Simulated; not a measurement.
**AgF: a single-point run**

The task is a single-point run on AgF. The structure is shown as the input types it.

Method: density functional or hybrid calculation with the settings of its input, plane waves (as first typed).

5 further runs of the same task are left out: 1 for a known fault of the program, 4 that didn't finish.

**1. The structure to begin with**

Symmetry: Fm-3m, No. 225, cubic system. Conventional cell: a = 4.920 Å, b = 4.920 Å, c = 4.920 Å, α = 90.00°, β = 90.00°, γ = 90.00°. Ag (site symmetry m-3m) has 6 F at 2.46 Å as nearest neighbours. Around F (site symmetry m-3m) lie 6 Ag at 2.46 Å.

Coordinates:

```cif
data_structure
_symmetry_space_group_name_H-M 'P 1'
_symmetry_Int_Tables_number 1
_cell_length_a 3.4788
_cell_length_b 3.4788
_cell_length_c 3.4788
_cell_angle_alpha 60.000
_cell_angle_beta 60.000
_cell_angle_gamma 60.000
_cell_volume 29.77
loop_
_atom_site_label
_atom_site_type_symbol
_atom_site_fract_x
_atom_site_fract_y
_atom_site_fract_z
_atom_site_occupancy
Ag1 Ag 0.00000 0.00000 0.00000 1
F1 F 0.50000 0.50000 0.50000 1
```

**2. Input and run**

File input.yaml:

```yaml
crystal:
  lattice:
    - [0.0, 2.4598884539, 2.4598884539]
    - [2.4598884539, 0.0, 2.4598884539]
    - [2.4598884539, 2.4598884539, 0.0]
  atoms:
    - { symbol: Ag, position: [0.0, 0.0, 0.0] }
    - { symbol: F, position: [0.5, 0.5, 0.5] }
kpoints:
  mp_grid: { grid: [6, 6, 6] }
hamiltonian:
  xc: r2scan
scf:
  occupations: { method: fermi_dirac, width: 0.02 }
  n_extra_bands: 4
  convergence: { dr2_threshold: 0.01 }
  max_iter: 69
output:
  forces: true
  stress: true
  eigenvalues: true
```

On the command line:

```console
> dft run input.yaml --threads 4 --pin off --max-ram 3686MiB --backend cpu --events-out ev --progress --plain --runs-dir out
```

Q: Will this input give a usable result? If not, why, and what should change?

The run converged and reported no error, with warnings (force scf threshold loose, stress scf threshold loose). Its log warns: «scf.convergence.dr2_threshold = 1e-2 eV is looser than this run's default, which is 1e-7 eV or tighter. The error in the forces grows as the threshold's square root ...»

The threshold asked is loose, but the program put off the close and ended at dr2 = 1.3e-7, so little accuracy was lost here.

Run again and compare: delete scf.convergence.dr2_threshold (the default then holds).

Timing: of two timed runs behind this (inputs of 2 atoms), the shorter needed 0.76 s of wall time and the longer 0.79 s, on 4 threads (processor not recorded). For example: r2SCAN single point, 0.76 s. The program was a development build.
